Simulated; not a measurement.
## One input, then a changed one: HgTe (rocksalt type)

First run: DFT, r2SCAN, all-electron LAPW, scalar-relativistic.

Command: `dft run input.yaml --threads 1 --pin off --max-ram 2048MiB --backend cpu --events-out ev --progress --plain --runs-dir out` It took 24 s on 1 thread of Intel(R) Xeon(R) Platinum 8488C (Sapphire Rapids), with other jobs on the host, peak memory 0.55 GiB.

```yaml
crystal:
  lattice:
    - [0.0, 2.9193630845, 2.9193630845]
    - [2.9193630845, 0.0, 2.9193630845]
    - [2.9193630845, 2.9193630845, 0.0]
  atoms:
    - { symbol: Hg, position: [0.0, 0.0, 0.0] }
    - { symbol: Te, position: [0.5, 0.5, 0.5] }
kpoints:
  mp_grid: { grid: [11, 11, 11] }
scf:
  occupations: { method: fermi_dirac, width: 0.1 }
hamiltonian:
  xc: r2scan
  pseudopotentials: { kind: all_electron, lapw: { basis_error: 0.001 } }
output:
  forces: true
  stress: true
  eigenvalues: true
  populations: true
```

The cell comes from a relaxation on PAW files under the same functional, begun from a prototype that needn't be the stable phase.

This run: volume at 0.88 of the series' base cell.

It converges in 11 SCF iterations at a pressure of 9.43 GPa.

The input is then changed:

```diff
 kpoints:
-  mp_grid: { grid: [11, 11, 11] }
+  mp_grid: { grid: [9, 9, 9] }
 scf:
-  occupations: { method: fermi_dirac, width: 0.1 }
+  occupations: { method: gaussian, width: 0.025 }
+  convergence: { dr2_threshold: 0.0001 }
 hamiltonian:
```

Task: Predict the outcome of the changed run.

Result: It converges in 7 SCF iterations at a pressure of 9.40 GPa, free energy +1.6 meV/atom against the first run's. More than one line changes, and not each need have an effect. Some of the changed settings are coarser than converged work would use.
